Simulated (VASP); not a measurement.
# PbO₂: convergence, refit of a machine-learned force field

PbO₂, P4_2/mnm (no. 136), 24 atoms in the cell. PBE, machine-learned force field (refit); PAW potentials Pb, O (PBE set). VASP 6.6.1.

Wanted: force error on test frames within 10 %.

Atoms in the training cell: 24; Temperature the field is meant for (K): 900.

The series start from ML_W1: 0.1; ML_RCUT2: 5; ML_WTOTEN: 1; ML_MRB1: 12; ML_MRB2: 8; angular filter: default. Each series keeps the choices made before it, and each single choice may use up half of a tolerance.

## ML_W1

| ML_W1 | Force error on test frames (meV/Å) | Time for an MD step (ms) |
|---|---|---|
| 0.1 | 32.95 | 12 |
| 0 | 33.68 | 7.7 |
| 0.3 | 32.76 | 11 |
| 0.6 | 33.31 | 12 |
| 1 | 134.1 | 3.4 |

Chosen: 0.3, the value with the lowest error.

## ML_RCUT2

| ML_RCUT2 | Force error on test frames (meV/Å) | Time for an MD step (ms) |
|---|---|---|
| 5 | 32.76 | 11 |
| 3.5 | 50.34 | 9.0 |
| 4 | 39.07 | 11 |
| 6 | 31.12 | 17 |
| 7 | 32.33 | 19 |

Chosen: 6.

## ML_WTOTEN

| ML_WTOTEN | Force error on test frames (meV/Å) | Time for an MD step (ms) |
|---|---|---|
| 1 | 31.12 | 17 |
| 0.1 | 31.13 | 15 |
| 10 | 31.33 | 15 |
| 100 | 32.52 | 15 |

Chosen: 1.

## ML_MRB1

| ML_MRB1 | Force error on test frames (meV/Å) | Time for an MD step (ms) |
|---|---|---|
| 4 | 31.03 | 13 |
| 6 | 31.07 | 14 |
| 8 | 31.24 | 14 |
| 12 | 31.12 | 17 |
| 16 (reference) | 30.99 | 16 |

Chosen: 4, the loosest value from which every tighter one stays within half of the tolerance.

## ML_MRB2

| ML_MRB2 | Force error on test frames (meV/Å) | Time for an MD step (ms) |
|---|---|---|
| 3 | field unstable in the MD run | 6.8 |
| 4 | 74.94 | 7.4 |
| 6 | 32.41 | 12 |
| 8 | 31.03 | 13 |
| 12 (reference) | 30.92 | 27 |

Chosen: 6.

## Angular filter

| Angular filter | Force error on test frames (meV/Å) | Time for an MD step (ms) |
|---|---|---|
| default | 32.41 | 12 |
| ML_IAFILT2=1 | 32.47 | 11 |
| ML_LAFILT2=.FALSE. | 32.23 | 21 |

Chosen: default; no other choice that stays within half of the tolerance saves 30 % of the time.

## All choices together

| Input | Force error on test frames (meV/Å) | Time for an MD step (ms) |
|---|---|---|
| Bayesian refit, no fast mode (naive) | 32.99 | 826 |
| chosen settings | 32.41 | 12 |
| reference settings throughout | 30.77 | 30 |

The tolerance is met.

## The input

INCAR.step1:
```
LCHARG = False
LWAVE = False
ML_LMLFF = True
ML_MODE = refit
ML_MRB1 = 4
ML_MRB2 = 6
ML_RCUT2 = 6.0
ML_W1 = 0.3
ML_WTOTEN = 1.0
```

INCAR.step2:
```
IBRION = 11
ISIF = 2
ISYM = 0
LCHARG = False
LWAVE = False
ML_IERR = 1
ML_LMLFF = True
ML_MODE = run
ML_OUTPUT_MODE = 1
NSW = 14
```

INCAR.step3:
```
IBRION = 0
ISIF = 2
ISYM = 0
LANGEVIN_GAMMA = 10 10
LCHARG = False
LWAVE = False
MDALGO = 3
ML_IERR = 50
ML_LMLFF = True
ML_MODE = run
ML_OUTBLOCK = 10
NBLOCK = 300
NSW = 300
POTIM = 1.5
RANDOM_SEED = 326490 0 0
TEBEG = 900
TEEND = 900
```

KPOINTS:
```
k-points
0
Gamma
  1 1 1
```

POSCAR.step1:
```
PbO2
1.0
    4.9949598700      4.9949598700      0.0000000000
   -4.9949598700      4.9949598700      0.0000000000
    0.0000000000      0.0000000000      6.8180019200
Pb O
8 16
Direct
    0.5000000000      0.0000000000      0.2500000000
    0.5000000000      0.0000000000      0.7500000000
    0.0000000000      0.5000000000      0.2500000000
    0.0000000000      0.5000000000      0.7500000000
    0.0000000000      0.0000000000      0.0000000000
    0.0000000000      0.0000000000      0.5000000000
    0.5000000000      0.5000000000      0.0000000000
    0.5000000000      0.5000000000      0.5000000000
    0.6925710400      0.0000000000      0.0000000000
    0.6925710400      0.0000000000      0.5000000000
    0.1925710400      0.5000000000      0.0000000000
    0.1925710400      0.5000000000      0.5000000000
    0.5000000000      0.6925710400      0.2500000000
    0.5000000000      0.6925710400      0.7500000000
    0.0000000000      0.1925710400      0.2500000000
    0.0000000000      0.1925710400      0.7500000000
    0.5000000000      0.3074289600      0.2500000000
    0.5000000000      0.3074289600      0.7500000000
    0.0000000000      0.8074289600      0.2500000000
    0.0000000000      0.8074289600      0.7500000000
    0.3074289600      0.0000000000      0.0000000000
    0.3074289600      0.0000000000      0.5000000000
    0.8074289600      0.5000000000      0.0000000000
    0.8074289600      0.5000000000      0.5000000000
```

POSCAR.step2:
```
PbO2
1.0
    5.105880000000      5.105880000000      0.000000000000
   -5.105880000000      5.105880000000      0.000000000000
    0.000000000000      0.000000000000      6.969406000000
Pb O
8 16
Direct
    0.528623080000     -0.068583830000      0.275772200000
    0.519546520000     -0.075661840000      0.781465790000
    0.014920580000      0.445947050000      0.298773820000
   -0.001272650000      0.410968180000      0.796622040000
    0.013314560000     -0.052388740000      0.013176760000
    0.026392830000     -0.091551610000      0.504341880000
    0.522300730000      0.392674980000     -0.001615500000
    0.510882300000      0.443246680000      0.509579130000
    0.703028100000     -0.004154800000      0.007710630000
    0.709428780000     -0.075378440000      0.519037770000
    0.199272710000      0.396672980000      0.030099700000
    0.205735490000      0.460464160000      0.565657360000
    0.488824800000      0.627161170000      0.271854630000
    0.516924530000      0.595357660000      0.790971320000
    0.039432930000      0.129454930000      0.268345130000
    0.085973860000      0.122115390000      0.750606130000
    0.523924000000      0.239777720000      0.281023130000
    0.544490430000      0.215316820000      0.754412870000
    0.019169100000      0.734065870000      0.246812360000
   -0.023839020000      0.740329960000      0.765282530000
    0.309459150000     -0.107428700000      0.032832120000
    0.339559850000     -0.103828750000      0.519917880000
    0.819841330000      0.437044260000      0.043798460000
    0.809090720000      0.432405870000      0.541723380000
```

POSCAR.step3:
```
PbO2
1.0
   15.317640527181     15.317640527181      0.000000000000
  -15.317640527181     15.317640527181      0.000000000000
    0.000000000000      0.000000000000     13.938811020476
Pb O
144 288
Direct
    0.166670000000      0.000000000000      0.125000000000
    0.166670000000      0.000000000000      0.625000000000
    0.166670000000      0.333330000000      0.125000000000
    0.166670000000      0.333330000000      0.625000000000
    0.166670000000      0.666670000000      0.125000000000
    0.166670000000      0.666670000000      0.625000000000
    0.500000000000      0.000000000000      0.125000000000
    0.500000000000      0.000000000000      0.625000000000
    0.500000000000      0.333330000000      0.125000000000
    0.500000000000      0.333330000000      0.625000000000
    0.500000000000      0.666670000000      0.125000000000
    0.500000000000      0.666670000000      0.625000000000
    0.833330000000      0.000000000000      0.125000000000
    0.833330000000      0.000000000000      0.625000000000
    0.833330000000      0.333330000000      0.125000000000
    0.833330000000      0.333330000000      0.625000000000
    0.833330000000      0.666670000000      0.125000000000
    0.833330000000      0.666670000000      0.625000000000
    0.166670000000      0.000000000000      0.375000000000
    0.166670000000      0.000000000000      0.875000000000
    0.166670000000      0.333330000000      0.375000000000
    0.166670000000      0.333330000000      0.875000000000
    0.166670000000      0.666670000000      0.375000000000
    0.166670000000      0.666670000000      0.875000000000
    0.500000000000      0.000000000000      0.375000000000
    0.500000000000      0.000000000000      0.875000000000
    0.500000000000      0.333330000000      0.375000000000
    0.500000000000      0.333330000000      0.875000000000
    0.500000000000      0.666670000000      0.375000000000
    0.500000000000      0.666670000000      0.875000000000
    0.833330000000      0.000000000000      0.375000000000
    0.833330000000      0.000000000000      0.875000000000
    0.833330000000      0.333330000000      0.375000000000
    0.833330000000      0.333330000000      0.875000000000
    0.833330000000      0.666670000000      0.375000000000
    0.833330000000      0.666670000000      0.875000000000
    0.000000000000      0.166670000000      0.125000000000
    0.000000000000      0.166670000000      0.625000000000
    0.000000000000      0.500000000000      0.125000000000
    0.000000000000      0.500000000000      0.625000000000
    0.000000000000      0.833330000000      0.125000000000
    0.000000000000      0.833330000000      0.625000000000
    0.333330000000      0.166670000000      0.125000000000
    0.333330000000      0.166670000000      0.625000000000
    0.333330000000      0.500000000000      0.125000000000
    0.333330000000      0.500000000000      0.625000000000
    0.333330000000      0.833330000000      0.125000000000
    0.333330000000      0.833330000000      0.625000000000
    0.666670000000      0.166670000000      0.125000000000
    0.666670000000      0.166670000000      0.625000000000
    0.666670000000      0.500000000000      0.125000000000
    0.666670000000      0.500000000000      0.625000000000
    0.666670000000      0.833330000000      0.125000000000
    0.666670000000      0.833330000000      0.625000000000
    0.000000000000      0.166670000000      0.375000000000
    0.000000000000      0.166670000000      0.875000000000
    0.000000000000      0.500000000000      0.375000000000
    0.000000000000      0.500000000000      0.875000000000
    0.000000000000      0.833330000000      0.375000000000
    0.000000000000      0.833330000000      0.875000000000
    0.333330000000      0.166670000000      0.375000000000
[... 324 lines left out ...]
    0.435810000000      0.000000000000      0.750000000000
    0.435810000000      0.333330000000      0.250000000000
    0.435810000000      0.333330000000      0.750000000000
    0.435810000000      0.666670000000      0.250000000000
    0.435810000000      0.666670000000      0.750000000000
    0.769140000000      0.000000000000      0.250000000000
    0.769140000000      0.000000000000      0.750000000000
    0.769140000000      0.333330000000      0.250000000000
    0.769140000000      0.333330000000      0.750000000000
    0.769140000000      0.666670000000      0.250000000000
    0.769140000000      0.666670000000      0.750000000000
    0.269140000000      0.166670000000      0.000000000000
    0.269140000000      0.166670000000      0.500000000000
    0.269140000000      0.500000000000      0.000000000000
    0.269140000000      0.500000000000      0.500000000000
    0.269140000000      0.833330000000      0.000000000000
    0.269140000000      0.833330000000      0.500000000000
    0.602480000000      0.166670000000      0.000000000000
    0.602480000000      0.166670000000      0.500000000000
    0.602480000000      0.500000000000      0.000000000000
    0.602480000000      0.500000000000      0.500000000000
    0.602480000000      0.833330000000      0.000000000000
    0.602480000000      0.833330000000      0.500000000000
    0.935810000000      0.166670000000      0.000000000000
    0.935810000000      0.166670000000      0.500000000000
    0.935810000000      0.500000000000      0.000000000000
    0.935810000000      0.500000000000      0.500000000000
    0.935810000000      0.833330000000      0.000000000000
    0.935810000000      0.833330000000      0.500000000000
    0.269140000000      0.166670000000      0.250000000000
    0.269140000000      0.166670000000      0.750000000000
    0.269140000000      0.500000000000      0.250000000000
    0.269140000000      0.500000000000      0.750000000000
    0.269140000000      0.833330000000      0.250000000000
    0.269140000000      0.833330000000      0.750000000000
    0.602480000000      0.166670000000      0.250000000000
    0.602480000000      0.166670000000      0.750000000000
    0.602480000000      0.500000000000      0.250000000000
    0.602480000000      0.500000000000      0.750000000000
    0.602480000000      0.833330000000      0.250000000000
    0.602480000000      0.833330000000      0.750000000000
    0.935810000000      0.166670000000      0.250000000000
    0.935810000000      0.166670000000      0.750000000000
    0.935810000000      0.500000000000      0.250000000000
    0.935810000000      0.500000000000      0.750000000000
    0.935810000000      0.833330000000      0.250000000000
    0.935810000000      0.833330000000      0.750000000000
```

1 further input file isn't shown.

Commands (each step's output is kept before the next begins):
```
cat potpaw_PBE.64/Pb/POTCAR potpaw_PBE.64/O/POTCAR > POTCAR
cp ../ML_AB.train ML_AB
cp INCAR.step1 INCAR
cp POSCAR.step1 POSCAR
mpirun -np 4 vasp_gam > vasp.out
cp ML_FFN ML_FF
# POSCAR.test: 13 further structures after the one in POSCAR, taken evenly from XDATCAR of a force-field run
cp INCAR.step2 INCAR
cp POSCAR.step2 POSCAR
mpirun -np 4 vasp_gam < POSCAR.test > vasp.out
cp INCAR.step3 INCAR
cp POSCAR.step3 POSCAR
mpirun -np 4 vasp_gam > vasp.out
```

Limits: The settings are judged on half of the 14 test frames, all at one temperature; the other half is kept to check the outcome.

The chosen input took VASP 6.6.1 32 s on 4 cores (Intel Xeon 6975P-C (Granite Rapids)), a shared host.

## An input that fails: no force field in the folder

What the run shows: ERROR: ML_FF is missing, exiting.
